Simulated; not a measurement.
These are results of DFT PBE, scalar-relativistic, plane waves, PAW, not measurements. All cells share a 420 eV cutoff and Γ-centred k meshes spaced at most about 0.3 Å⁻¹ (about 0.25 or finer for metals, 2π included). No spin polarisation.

Each guess is relaxed in cell and atoms at zero pressure, on a coarse mesh first where it starts far from rest and then on a converged one. The steps can't lower the symmetry of the start, but it can rise. Energies are static (0 K, no zero-point motion).

Two unrelaxed guesses for Ba3SbS2:

A.

```yaml
crystal:
  lattice:
    - [3.97806, 0.00000, 0.00000]
    - [0.00000, 3.97806, 0.00000]
    - [0.00000, 0.00000, 14.80317]
  atoms:
    - { symbol: Ba, position: [0.00000, 0.00000, 0.66477] }
    - { symbol: Ba, position: [0.00000, 0.00000, 0.33523] }
    - { symbol: Ba, position: [0.50000, 0.50000, 0.50000] }
    - { symbol: Sb, position: [0.00000, 0.00000, 0.00000] }
    - { symbol: S, position: [0.50000, 0.50000, 0.86814] }
    - { symbol: S, position: [0.50000, 0.50000, 0.13186] }
```

B.

```yaml
crystal:
  lattice:
    - [3.05343, 1.76290, 7.18402]
    - [-3.05343, 1.76290, 7.18402]
    - [0.00000, -3.52580, 7.18402]
  atoms:
    - { symbol: Ba, position: [0.68604, 0.68604, 0.68604] }
    - { symbol: Ba, position: [0.31396, 0.31396, 0.31396] }
    - { symbol: Ba, position: [0.50000, 0.50000, 0.50000] }
    - { symbol: Sb, position: [0.00000, 0.00000, 0.00000] }
    - { symbol: S, position: [0.19666, 0.19666, 0.19666] }
    - { symbol: S, position: [0.80334, 0.80334, 0.80334] }
```

Problem. Which guess leads to the lower structure, and by how much?

Solution. B ends lower, by 0.44 eV/atom. A: P4/mmm at 39.0 Å³/atom → P4/mmm at 43.6 Å³/atom; B: R-3m at 38.7 Å³/atom → R-3m at 36.2 Å³/atom. Counting S or Sb atoms around Ba (for each partner element, those within 1.25 times its shortest distance or 1.15 times the sum of covalent radii, where it is the nearest in units of that sum or under 1.3; a slash parts the counts of unlike sites), the end of A has Ba 2/5 and the end of B has Ba 6. End of A. Conventional cell: a = 4.198 Å, c = 14.845 Å. Ba on a site of symmetry 4mm is surrounded by 4 S at 3.13 Å and 1 Sb at 3.47 Å; Sb is surrounded by 2 Ba at 3.47 Å and 4 Sb at 4.20 Å; S is surrounded by 5 Ba at 2.97–3.13 Å; 1 more site not described. End of B. Conventional cell: a = 4.486 Å, c = 37.352 Å. Ba on a site of symmetry 3m is surrounded by 3 S at 3.21 Å and 3 Sb at 3.57 Å; Sb is surrounded by 6 Ba at 3.57 Å, 2 S at 4.35 Å and 6 Sb at 4.49 Å; around S lie 6 Ba at 3.20–3.21 Å and 1 Sb at 4.35 Å; 1 more site not described.

Ends held by symmetry can be saddle points. Neither end is the lowest form computed: that has space group P-3m1 (No. 164) and lies 26 meV/atom below the better end. Spin–orbit coupling, which can matter for Sb, is left out. In R-3m, P4/mmm an odd number of electrons in the primitive cell allows no gap without spin; a larger cell or a magnetic state could open one. A magnetic state wasn't ruled out in cells without spin, among them R-3m, P4/mmm. Some types were kept out of the candidates beforehand, so the set may lack a known form.
